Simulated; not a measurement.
# Energy ranking of Zr2OF2 structures

Theory: DFT PBE, scalar-relativistic, plane waves, PAW. Settings: cutoff 420 eV, Γ-centred meshes spaced at most about 0.3 Å⁻¹, and about 0.25 Å⁻¹ or finer for metals (2π included), Gaussian smearing. No spin polarisation.

Energies over the elements count from the elements' standard structures at the same level (F₂, O₂ as molecules), with no fitted energy shifts.

Temperature and zero-point effects are left out. Only the structures computed here compete, so a lower one can exist. No dispersion correction is applied, so the spacing and binding between layers, chains or molecules are poorly described (P3m1, P-3m1 at 15.3 Å³/atom, P-3m1 at 14.4 Å³/atom), and this can change margins and order among such cells. Kohn–Sham gaps at this level usually fall short of measured ones.

Invented guesses were relaxed alike, and ends that match in structure were merged. ΔE counts from the first row. Coordination counts F or O atoms around Zr (for each partner element, those within 1.25 times its shortest distance or 1.15 times the sum of covalent radii, where it is the nearest in units of that sum or under 1.3; a plus sign parts groups by distance over the sum of covalent radii; a slash parts the counts of unlike sites). The ends were matched against large subsets of the Crystallography Open Database and the Materials Project, so a missing match doesn't prove that a structure is unreported.

| # | reached from | type and space group | atoms | Å³/atom | coordination | ΔE (meV/atom) | gap on mesh (eV) | in databases |
| --- | --- | --- | --- | --- | --- | --- | --- | --- |
| 1 | a cell proposed by chemical analogy | P3m1 (No. 156) | 5 | 15.8 | Zr 1+3/3+3 | 0 | 0.00 | no match |
| 2 | Bi2TeO2 type (P1), changed on relaxing | Pm (No. 6) | 5 | 14.4 | Zr 5 | 18 | 0.00 | no match |
| 3 | Y2InGe2 type (P4/mbm) | P4/mbm (No. 127) | 10 | 15.5 | Zr 4 | 69 | 0.00 | no match |
| 4 | a cell proposed by chemical analogy | P-3m1 (No. 164) | 5 | 15.3 | Zr 6 | 119 | 0.66 | no match |
| 5 | La2SeO2 type (P-3m1) | P-3m1 (No. 164) | 5 | 14.4 | Zr 6 | 243 | 0.00 | no match |
| 6 | CaZn2Ge2 type (I4/mmm) | I4/mmm (No. 139) | 5 | 12.6 | Zr 8 | 897 | 0.00 | no match |
| 7 | Eu2ZnSb2 type (P-6m2) | P-6m2 (No. 187) | 5 | 13.2 | Zr 9 | 1181 | 0.00 | no match |

The lowest: Space group P3m1 (No. 156), trigonal, a = 3.475 Å, c = 7.576 Å. Around Zr on its first site lie 3 O at 2.05 Å, 3 F at 2.33 Å and 3 Zr at 3.22 Å; Zr on its second site is surrounded by 1 O at 2.11 Å, 3 F at 2.40 Å and 3 Zr at 3.22 Å; O has 4 Zr at 2.05–2.11 Å and 3 F at 2.57 Å; F on its first site has 3 Zr at 2.33 Å and 3 O at 2.57 Å; F on its second site has 3 Zr at 2.40 Å. Its energy over the elements is −2.78 eV/atom. It lies below the elements, which doesn't yet make it stable against other compounds or structures. An observed structure of this formula, if there is one, may be missing.

```cif
data_structure
_symmetry_space_group_name_H-M 'P3m1'
_symmetry_Int_Tables_number 156
_cell_length_a 3.4754
_cell_length_b 3.4754
_cell_length_c 7.5761
_cell_angle_alpha 90.000
_cell_angle_beta 90.000
_cell_angle_gamma 120.000
_cell_volume 79.25
loop_
_atom_site_label
_atom_site_type_symbol
_atom_site_symmetry_multiplicity
_atom_site_Wyckoff_symbol
_atom_site_fract_x
_atom_site_fract_y
_atom_site_fract_z
_atom_site_occupancy
Zr1 Zr 1 a 0.00000 0.00000 0.17502 1
Zr2 Zr 1 b 0.33333 0.66667 0.50733 1
O1 O 1 b 0.33333 0.66667 0.22921 1
F1 F 1 c 0.66667 0.33333 0.01822 1
F2 F 1 a 0.00000 0.00000 0.68023 1
```

The second: Space group Pm (No. 6), monoclinic, a = 3.951 Å, b = 3.328 Å, c = 5.592 Å, β = 102.1°. Zr on its first site has 2 O at 2.06–2.13 Å, 3 F at 2.29–2.31 Å and 4 Zr at 3.14–3.33 Å; around Zr on its second site lie 2 O at 2.17 Å, 3 F at 2.25–2.34 Å and 4 Zr at 3.14–3.33 Å; O is surrounded by 4 Zr at 2.06–2.17 Å and 4 F at 2.77–2.98 Å; F on its first site has 3 Zr at 2.25–2.29 Å, 2 F at 2.51 Å, 2 O at 2.77–2.87 Å and 2 F at 2.79 Å; 1 more site not described. Counting F or O atoms around Zr, the first has Zr 1+3/3+3 and the second has Zr 5. Shaken at random and relaxed again, row 5 came back. Cells without such a test can be saddle points. Some candidate types were left out of the draw beforehand, so a known form may be missing.
